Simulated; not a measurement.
Theory: DFT PBE, scalar-relativistic, plane waves, PAW. Several structures of Cd4S3 from a search were relaxed, and the powder pattern of one of them was computed from 10° to 70° in 2θ (λ = 1.5406 Å).

Cu Kα1 powder pattern (kinematic, no thermal factors).
| 2θ (°) | relative intensity |
| --- | --- |
| 15.88 | 8 |
| 27.68 | 100 |
| 32.07 | 25 |
| 35.97 | 13 |
| 39.54 | 26 |
| 45.98 | 40 |
| 48.95 | 13 |
| 51.79 | 3 |
| 54.52 | 25 |
| 57.16 | 3 |
| 59.72 | 10 |
| 62.22 | 8 |
| 67.06 | 4 |
| 69.42 | 9 |

Question: Which structure gives it?
A. Space group Cm (No. 8), monoclinic, a = 7.227 Å, b = 4.173 Å, c = 13.387 Å, β = 100.4°. Cd on its first site has 4 S at 2.55–2.57 Å; Cd on its second site has 3 S at 2.58 Å and 1 Cd at 2.77 Å; around S on its first site lie 4 Cd at 2.54–2.57 Å; 4 more sites not described.
B. Space group R3m (No. 160), trigonal, a = 7.591 Å, c = 9.564 Å. Around Cd on a site of symmetry m lie 2 S at 2.64 Å, 2 Cd at 2.91 Å and 2 S at 3.04 Å; Cd on a site of symmetry 3m has 6 S at 2.67–2.75 Å; S is surrounded by 4 Cd at 2.64–2.75 Å and 2 Cd at 3.04 Å.
C. Space group P3m1 (No. 156), trigonal, a = 4.099 Å, c = 12.719 Å. Around Cd on its first site lie 4 S at 2.54–2.55 Å; Cd on its second site has 3 S at 2.63 Å and 3 Cd at 3.12 Å; around S on its first site lie 4 Cd at 2.54–2.55 Å; 4 more sites not described.
D. Space group P-43m (No. 215), cubic, a = 5.578 Å. Cd has 3 S at 2.56 Å; S is surrounded by 4 Cd at 2.56 Å.

Answer: D. Its strongest line, at 2θ = 27.68°, has d = λ/(2 sin θ) = 3.220 Å and is the (1 1 1) reflection of the conventional P-43m cell with a = 5.578 Å. The others have their strongest lines at 24.7° (Cm); 28.8° (P3m1); 33.0° (R3m). In energy it lies 97 meV/atom above the lowest of those shown.

These are computed cells and needn't be stable.

Timing: 4 of the runs behind this (PBE cell relaxation; inputs of 7 atoms) took 33 s to 7.4 min of wall time each, on one thread of Arm Neoverse V2. Launch command: `dft run input.yaml --threads 1 --pin off --max-ram 2560MiB --backend cpu --events-out ev --progress --plain --runs-dir out`. The hosts were shared, so the times are rough. The program was a development build.
